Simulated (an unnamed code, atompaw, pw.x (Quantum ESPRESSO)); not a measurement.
# From atom to crystal: PAW (atompaw) potential for hydrogen

atompaw 4.2.0.5 input, output lines left out:

```
H 1
GGA-PBE scalarrelativistic loggrid 1500 logderivrange -2 5 176
1 0 0 0 0 0
1 0 1
0 0 0
v
1
1.65 1.65 1.25 0.90
y
3.55
n
y
0.25
n
custom rrkj vanderbiltortho sinc
2 0 troulliermartins
1.45
1.45
1.65
```

Crystal test: sc H in pw.x 7.5, no spin, 18³ k-points, Fermi–Dirac smearing 0.01 Ry, cutoffs 40/400 Ry. The lattice is a test structure that the element need not adopt, and mesh and smearing are coarse.

pw.x input:

```
&control
  calculation='scf', prefix='x', pseudo_dir='./', outdir='./tmp', tstress=.true., disk_io='none'
/
&system
  ibrav=0, nat=1, ntyp=1, ecutwfc=40, ecutrho=400, nbnd=7,
  occupations='smearing', smearing='fd', degauss=0.01
/
&electrons
  conv_thr=1e-09, mixing_beta=0.4, electron_maxstep=70
/
ATOMIC_SPECIES
H 1.0 H.UPF
CELL_PARAMETERS angstrom
  1.45132657 0.00000000 0.00000000
  0.00000000 1.45132657 0.00000000
  0.00000000 0.00000000 1.45132657
ATOMIC_POSITIONS crystal
H 0.0000 0.0000 0.0000
K_POINTS automatic
18 18 18 0 0 0
```

```bash
pw.x < H.scf.in > H.scf.out
```

Problem. How does the run end?

Solution. It converges; the pressure is 0.30 GPa against 1.13 GPa from all-electron LAPW. The largest radius (1.65 bohr) exceeds half the bond length (1.37 bohr), so the spheres overlap, which is one possible source of error among others. The log shows:

```
Message from routine setup:
     using ibrav=0 with symmetry is DISCOURAGED, use correct ibrav instead
     lattice parameter (alat)  =       2.7426  a.u.
     unit-cell volume          =      20.6297 (a.u.)^3
     number of electrons       =         1.00
     number of Kohn-Sham states=            7
     kinetic-energy cutoff     =      40.0000  Ry
     charge density cutoff     =     400.0000  Ry
     scf convergence threshold =      1.0E-09
     Exchange-correlation= SLA PW PBX PBC
     number of k points=   220  Fermi-Dirac smearing, width (Ry)=  0.0100
     iteration #  1     ecut=    40.00 Ry     beta= 0.40
     total energy              =      -1.08653260 Ry
     estimated scf accuracy    <       0.00015744 Ry
     iteration #  2     ecut=    40.00 Ry     beta= 0.40
     total energy              =      -1.08644309 Ry
     estimated scf accuracy    <       0.00005706 Ry
     iteration #  3     ecut=    40.00 Ry     beta= 0.40
     total energy              =      -1.08644473 Ry
     estimated scf accuracy    <       0.00000004 Ry
     iteration #  4     ecut=    40.00 Ry     beta= 0.40
     total energy              =      -1.08644471 Ry
     estimated scf accuracy    <          3.0E-09 Ry
     iteration #  5     ecut=    40.00 Ry     beta= 0.40
     the Fermi energy is     2.8940 ev
!    total energy              =      -1.08644471 Ry
     estimated scf accuracy    <          3.2E-10 Ry
     smearing contrib. (-TS)   =      -0.00047844 Ry
     convergence has been achieved in   5 iterations
          total   stress  (Ry/bohr**3)                   (kbar)     P=        3.05
     Message from routine punch:
     Nothing written, as per user request (disk_io='none')
```

One of the runs behind this, made with atompaw, took 0.33 s of wall time on one thread of Intel Xeon Platinum 8488C. The command was `atompaw < H.input > H.log`. The host was shared with other jobs.
